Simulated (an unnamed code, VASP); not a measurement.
# ZrS2 in VASP and in the unnamed code

```
CELL_PARAMETERS angstrom
0.00000 3.01887 3.12836
3.01887 0.00000 3.12836
3.01887 3.01887 0.00000
ATOMIC_POSITIONS crystal
Zr 0.00000 0.00000 0.00000
S 0.25000 0.25000 0.25000
S 0.75000 0.75000 0.75000
```

Change from the starting cell: biaxial_xy strain -3.5%.

Alike in both runs: task single point; functional r2SCAN; k mesh 8 × 8 × 8; occupations fermi-dirac, width 0.02 eV; no spin polarisation.

|  | VASP | unnamed code |
| --- | --- | --- |
| version | VASP 6.6.1 | unnamed code |
| potentials or method | VASP PAW PBE potentials, release 64 (Zr_sv, S) | plane waves, PAW |
| plane-wave cutoff (eV) | 520 | 500 |
| valence electrons in the cell | 24 | 24 |

|  | VASP | unnamed code | unnamed code less VASP |
| --- | --- | --- | --- |
| pressure (GPa) | 8.9 | 9.0 | +0.14 |
| largest component of the traceless stress (GPa) | 4.61 | 4.61 | 0.000 |

Caveats: the PAW data sets were made with another functional, which shifts forces and pressure a little (VASP).
